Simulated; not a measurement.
Input

```yaml
crystal:
  lattice:
    - [2.7820251854, 0.0, 0.0]
    - [-1.3910125927, 2.4093044845, 0.0]
    - [0.0, 0.0, 9.6965812947]
  atoms:
    - { symbol: Mo, position: [1.0, 0.0, 1.0] }
    - { symbol: Mo, position: [0.0, 0.0, 0.5] }
    - { symbol: Mo, position: [0.3333333333, 0.6666666667, 0.25] }
    - { symbol: Mo, position: [0.6666666667, 0.3333333333, 0.75] }
hamiltonian:
  xc: revpbe
  pseudopotentials:
    kind: paw
    paw:
      Mo: "pseudopotentials/Mo.paw"
basis:
  ecutwfc: 420
  fft_grid_basis: typed
kpoints:
  mp_grid: { grid: [17, 17, 5], shift: [0, 0, 0] }
magnetization:
  spin_polarized: false
scf:
  occupations: { method: fermi_dirac, width: 0.1 }
```

and its output:

```
Engine: dft, aarch64-unknown-linux-gnu
Pseudopotentials: kind: paw
Pseudopotential: Mo, paw, valence charge 14, recommended cutoff 420 eV (normal) 
Functional definition: revPBE
  parameter kappa = 1.245
  parameter beta = 0.06672455060314922
  exchange = pbe_x(kappa = kappa, mu = beta*pi^2/3)
  correlation = pbe_c(beta = beta)
Crystal: 4 atoms, lattice volume = 64.994 Å³
Basis set: ecut = 420 eV, 1293 PW (Γ)
Bands: 34, of which v1, the nominal top of the filled ones, is band 28 counted from 1 (27 counted from 0)
Symmetry: 24 space group operations
Space group: P63/mmc (ITA 194), of the structure as read, at distance tolerance 4.0e-5 Å
k-points: 99 of 1445
Non-local potential: Mo, projectors of the file, l = 0: 3, l = 1: 2, l = 2: 2, l = 3: 1
PAW form: soft (Blöchl's): semilocal exchange-correlation on the pseudo side does not see the compensation charge
PAW frozen core: Mo, regenerated for the run's functional, and the local potential with it (the file was generated under x = pbe(κ = 0.804, μ = 0.2195149727645171), c = pbe(β = 0.06672455060314922))
PAW one-centre angular grid: Mo, 590 points (default); XC on 64 Gauss nodes
Initial density: superposition of atomic densities (neutral atoms: chi_scale 0, normalization atom), corrected by the library's trained network
Initial wavefunctions: pseudopotential atomic-orbital guess
Functional: x = revpbe(κ = 1.245, μ = 0.2195149727645171), c = pbe(β = 0.06672455060314922)
SCF iter   1: F=—  HF=-19842.438002 eV  |F-HF|=—  |Δ(HF+E_count)|=         —  Δρ=6.05e-3  dr2=3.89e-2  ethr=1.77e-3  ⟨swp⟩=4.9  Hψ=12177  notcnv=0
SCF iter   2: F=—  HF=-19842.434389 eV  |F-HF|=—  |Δ(HF+E_count)|=   3.61e-3  Δρ=3.20e-3  dr2=9.46e-3  ethr=6.95e-5  ⟨swp⟩=1.3  Hψ=4261  notcnv=0
SCF iter   3: F=—  HF=-19842.433061 eV  |F-HF|=—  |Δ(HF+E_count)|=   1.33e-3  Δρ=5.49e-4  dr2=1.68e-4  ethr=1.69e-5  ⟨swp⟩=2.1  Hψ=4439  notcnv=0
SCF iter   4: F=—  HF=-19842.433028 eV  |F-HF|=—  |Δ(HF+E_count)|=   3.32e-5  Δρ=8.47e-5  dr2=3.21e-6  ethr=3.00e-7  ⟨swp⟩=2.0  Hψ=4443  notcnv=0
SCF iter   5: F=—  HF=-19842.433027 eV  |F-HF|=—  |Δ(HF+E_count)|=   8.45e-7  Δρ=1.55e-5  dr2=1.22e-7  ethr=5.73e-9  ⟨swp⟩=2.4  Hψ=5111  notcnv=0
SCF iter   6: F=-19842.433027 eV  HF=-19842.433027 eV  |F-HF|=3.49e-10  |Δ(HF+E_count)|=   6.97e-9  Δρ=2.49e-6  dr2=2.78e-9  ethr=1.79e-10  ⟨swp⟩=2.0  Hψ=6550  notcnv=0
SCF 1 converged in 6 iterations: F = -19842.433027 eV  dr2 = 2.78e-9
SCF converged after 6 iterations
Free energy (F): -19842.433027 eV
Harris-Foulkes:  -19842.433027 eV  (|F-HF|=3.49e-10)
Internal energy: -19842.255611 eV  (E = F + TS)
E sigma→0 (E₀):  -19842.344319 eV
Entropy (-TS):   -0.177416 eV (-44.354 meV/atom)
Fermi energy:    19.907139 eV
--- Per-component energies (eV) ---
  E_band       = -260.142108
  E_kinetic    = 1761.360959
  E_local      = -3262.184749  (includes V_loc(G=0)·N_el)
  E_nonlocal   = 569.819302
  E_hartree    = 1079.241421
  E_xc         = -732.952777
  E_vxc        = -913.847166  (∫ρ·V_xc dr)
  E_paw        = -12824.547769  (= ΣΔE_a)
  E_vpaw       = -573.773863  (= ΣTr[D̂ρ^β])
  E_aug_tail   = 0.000176  (compensation charges beyond the density's cutoff)
  E_ewald      = -6432.729823
  E_core_change = -0.262352  (= ΣΔE_core)
  E_smearing   = -0.177416  (= −TS)
  E_closure    = 0.000000  (closes the sum)
  Σ components = -19842.433027   (vs F -19842.433027, Δ=0.00e0)
```

Time and hardware: the run behind this (4 atoms in its input) took 4 s on 2 threads (processor not recorded). The program was a development build.
